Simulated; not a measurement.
**Two states of CaCuSO**

```
CELL_PARAMETERS angstrom
3.93450 0.00851 -0.00899
0.00851 3.83193 0.00082
-0.01916 0.00175 8.22952
ATOMIC_POSITIONS crystal
O 0.27110 0.75822 0.00533
O 0.74368 0.25302 0.99658
S 0.23333 0.25061 0.67003
S 0.74208 0.76796 0.33585
Ca 0.25388 0.23150 0.15465
Ca 0.74890 0.75170 0.85724
Cu 0.24703 0.75161 0.48979
Cu 0.74792 0.25370 0.50724
```

Level: r2SCAN, with U_eff = 1.89 eV on Cu d, U_eff = 2.52 eV on O p (all-electron-ortho-atomic projectors); 500 eV; 5×5×3 (shifted by 0, 0.5, 0 steps) mesh; fermi-dirac occupations (width 0.1 eV); the program, fixed geometry.

State A: no moments (no spin polarisation). State B: O2 up (collinear spin).

Question: Compare the two self-consistent states.

Answer: State B is lower by 70.7 meV an atom at zero smearing; in free energy at this smearing B lies -65.5 meV an atom from A.

```tsv
state	free energy (meV/atom)	largest moment in a small sphere (μB)	net moment (μB/cell)	gap on mesh (eV)	pressure (GPa)	largest force (eV/Å)
A	65.5	0.00	0.00	metal	-1.3	1.69
B	0.0	0.76	1.26	metal	0.0	1.02
```

Origin: a cell with some sites substituted, so it need not be a known compound. Caveats: the k mesh is coarse if the cell is a metal; atoms or cell far from equilibrium.

Cost: of two timed runs behind this (inputs of 8 atoms), the shorter needed 2.9 min of wall time and the longer 5.6 min, on one thread (processor not recorded). The program was a development build.
